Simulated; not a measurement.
**LuAu, a known structure type with other elements, at an estimated volume**

```yaml
crystal:
  lattice:
    - [3.46253, 0.00000, 0.00000]
    - [0.00000, 3.46253, 0.00000]
    - [0.00000, 0.00000, 3.46253]
  atoms:
    - { symbol: Lu, position: [0.50000, 0.50000, 0.50000] }
    - { symbol: Au, position: [0.00000, 0.00000, 0.00000] }
```

Method: PBE, no spin polarisation; PAW, plane waves to 420 eV, 10×10×10 Γ-centred mesh, fermi-dirac occupations (width 0.064 eV), atoms fixed.

Q: Which element gives electrons and which takes them?

A: Bader charges in e: Lu +1.57, Au -1.57. In the mean Lu gives up most and Au takes most.

Q: Is it stable against the elements?

A: -0.84 eV an atom against the elements' usual phases (free molecules for gases, crystals otherwise, with no correction for O₂ or N₂), so it is bound against them; other compounds may still compete. Relaxing would lower it.

Q: What do density and ELF say about some of the short contacts?

A: Lu–Au at 3.00 Å: least valence density 0.22 e/Å³ and ELF 0.15 there. Lu–Lu at 3.46 Å: least valence density 0.09 e/Å³ and ELF 0.10 there. Au–Au at 3.46 Å: least valence density 0.17 e/Å³ and ELF 0.25 there. Both are smooth PAW fields, read partly inside the augmentation spheres.

Q: Is the cell too large or too small?

A: The pressure is 6.9 GPa (compression positive), so with the atoms held at these fractions the cell would first expand.

Q: Is there a gap?

A: It is a metal, with about 0.94 states/eV a cell as the mean within 0.25 eV of the Fermi level, mostly Lu d (61 %).

Origin: a known structure type with other elements, at an estimated volume, so it need not be a known compound.

Run time: the run behind this (2 atoms in its input) needed 10 s of wall time on one thread (processor not recorded). The program was a development build.
